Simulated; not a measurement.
Method: DFT PBE, scalar-relativistic, plane waves, PAW. Settings: cutoff 420 eV, Γ-centred meshes spaced at most about 0.3 Å⁻¹, and about 0.25 Å⁻¹ or finer for metals (2π included), Gaussian smearing. Spin is collinear in cells that carry moments; the others ran without spin or lost their moments.

Each guess is relaxed in cell and atoms at zero pressure, on a coarse mesh first where it starts far from rest and then on a converged one. The steps can't lower the symmetry of the start, but it can rise. Energies are static (0 K, no zero-point motion).

Two unrelaxed guesses for CsOs:

A.

```yaml
crystal:
  lattice:
    - [2.48857, 1.43678, 6.36080]
    - [-2.48857, 1.43678, 6.36080]
    - [0.00000, -2.87356, 6.36080]
  atoms:
    - { symbol: Cs, position: [0.50000, 0.50000, 0.50000] }
    - { symbol: Os, position: [0.00000, 0.00000, 0.00000] }
```

B.

```yaml
crystal:
  lattice:
    - [4.97715, 0.00000, 0.00000]
    - [-2.48857, 4.31033, 0.00000]
    - [0.00000, 0.00000, 6.36080]
  atoms:
    - { symbol: Cs, position: [0.33333, 0.66667, 0.50000] }
    - { symbol: Os, position: [0.00000, 0.00000, 0.00000] }
```

Question: Do they relax into the same structure? If not, which is lower?

Answer: No. B ends lower, by 12 meV/atom. A: R-3m at 68.2 Å³/atom → R-3m (CuPt (L1_1) type) at 25.2 Å³/atom; B: P-6m2 at 68.2 Å³/atom → P-6m2 at 25.4 Å³/atom. Counting all near atoms (those within 1.25 times the shortest distance at each site; a plus sign parts nearer from farther groups), the end of A and the end of B both have Cs 6+6, Os 6+6. End of A. Conventional cell: a = 3.078 Å, c = 18.453 Å. Cs is surrounded by 6 Cs at 3.08 Å, 6 Os at 3.55 Å, 6 Os at 4.70 Å and 6 Cs at 5.33 Å; around Os lie 6 Os at 3.08 Å and 6 Cs at 3.55 Å. End of B. Conventional cell: a = 3.100 Å, c = 6.102 Å. Cs is surrounded by 6 Cs at 3.10 Å and 6 Os at 3.54 Å; Os has 6 Os at 3.10 Å and 6 Cs at 3.54 Å.

Ends held by symmetry can be saddle points. Even the lowest of the cells shown lies +2.23 eV/atom against the elements. For metals, differences of a few meV/atom aren't resolved. These runs have no spin–orbit coupling, which can matter for Os. Another magnetic order may lie lower. Some structure types and database cells were kept out of the candidates from the start, so a known form may be missing.
